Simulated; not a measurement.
All numbers below come from an electronic-structure code, DFT PBE, scalar-relativistic, plane waves, PAW. Cutoff 420 eV, Γ-centred 18×18×18 mesh (4-atom cell), Gaussian smearing of 0.10 eV, no spin polarisation.

The zero of energy is the elements' standard structures at the same level; no fitted shifts are applied.

**Question.** Suggest a trial structure for an orthorhombic metal with formula Re3B, with a formation energy near −0.05 eV/atom and a density near 18.33 g/cm³, in a cell of 4 atoms. Its symmetry should be Imm2 (No. 44).

**Answer.** Re3B, space group Imm2 (No. 44). Re on a site of symmetry m has 2 B at 2.23 Å, 11 Re at 2.72–2.99 Å and 1 B at 2.78 Å; around Re on a site of symmetry mm2 lie 2 B at 2.16 Å and 10 Re at 2.72–2.91 Å; B is surrounded by 6 Re at 2.16–2.23 Å.

```xyz
4
Lattice="-1.4566 3.8080 2.3248 1.4566 -3.8080 2.3248 1.4566 3.8080 -2.3248" Properties=species:S:1:pos:R:3 pbc="T T T"
Re    0.0000    1.4952    2.1158
Re    1.4566    2.3128   -0.2090
Re    0.0000    0.0000    4.4965
B     0.0000    3.8080    0.5712
```

- Volume per atom: 12.90 Å³
- Density: 18.33 g/cm³
- Formation energy: −0.05 eV/atom
- Gap on the 18×18×18 mesh of the 4-atom cell: 0 eV (a metal)

It was reached by relaxing an invented guess, and it needn't be the stable form of this composition. The answer needn't be unique; the calculation gave this one.

These runs have no spin–orbit coupling, which can matter for Re. This cell was reached by moving the atoms of another relaxed cell at random and relaxing again, last within the group found; it had no such test of its own.

Wall times with 4 atoms in the input, where recorded: PBE single point (2 runs), 5.6 to 32 s each; PBE cell relaxation (2 runs), 38 s to 4.2 min each. They ran on one thread of Intel Xeon 6975P-C (Granite Rapids). Launch command: `dft run input.yaml --threads 1 --pin off --max-ram 2560MiB --backend cpu --events-out ev --progress --plain --runs-dir out`. Each time covers all that its run computed. The hosts were shared, so the times are rough. The program was a development build.
